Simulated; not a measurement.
A relaxed cell of CsAl3F9 is given with its symmetry left out. The cell was found from a structure generator's guess, not taken from experiment.

Computed with DFT PBE, scalar-relativistic, plane waves, PAW. Cutoff 420 eV, Γ-centred mesh, Gaussian smearing, no spin polarisation.

```
Cs Al F
1.0
     3.76507    0.00000    0.00000
     0.00000    6.44139    0.00000
     0.00000    0.00000    7.41037
Cs Al F
1 3 9
Direct
  0.50000 0.50000 0.50000
  0.00000 0.00000 0.24049
  0.00000 0.00000 0.75951
  0.00000 0.50000 0.00000
  0.50000 0.00000 0.24963
  0.00000 0.00000 0.00000
  0.00000 0.00000 0.50000
  0.00000 0.69633 0.19472
  0.00000 0.30367 0.19472
  0.50000 0.00000 0.75037
  0.00000 0.69633 0.80528
  0.00000 0.30367 0.80528
  0.50000 0.50000 0.00000
```

Formation energies are uncorrected and refer to the elements' standard structures at the same level (F₂ as a molecule).

Question: What space group does it have?

Answer: Pmmm (No. 47). Conventional cell: a = 3.765 Å, b = 6.441 Å, c = 7.410 Å. Around Cs lie 8 F at 3.20 Å and 10 F at 3.71–3.73 Å; Al on a site of symmetry mm2 is surrounded by 6 F at 1.78–1.99 Å; Al on a site of symmetry mmm is surrounded by 6 F at 1.88–1.92 Å; F on a site of symmetry mm2 has 2 Al at 1.88 Å; 4 more sites not described.

Question: What is its formation energy per atom?

Answer: −3.11 eV/atom. Whether it is stable depends on the other phases of the system, which aren't compared here.

Question: Is it a metal?

Answer: Yes, bands cross the Fermi level on the 10×6×6 mesh.

Question: From what recipe could a structure generator have reached it?

Answer: One such recipe: 6-connected net, bridging atoms on its edges, bridges bent, guests in its cages (Pmmm, No. 47). Other recipes can lead to the same cell.

The last run used a 10×6×6 mesh (in the run's order of axes) for its 13-atom cell and Gaussian smearing of 0.10 eV. An odd number of electrons in the primitive cell allows no gap without spin; a larger cell or a magnetic state could open one. A structure relaxed within its symmetry needn't be a true minimum.

Wall times with 13 atoms in the input, where recorded: PBE single point (3 runs), 37 s to 2.7 min each; PBE cell relaxation (3 runs), 68 s to 7.2 min each. They ran on one thread of AMD EPYC 7571. Launch command: `dft run input.yaml --threads 1 --pin off --max-ram 2560MiB --backend cpu --events-out ev --progress --plain --runs-dir out`. Each time covers all that its run computed. The hosts were shared, and the program was a development build.
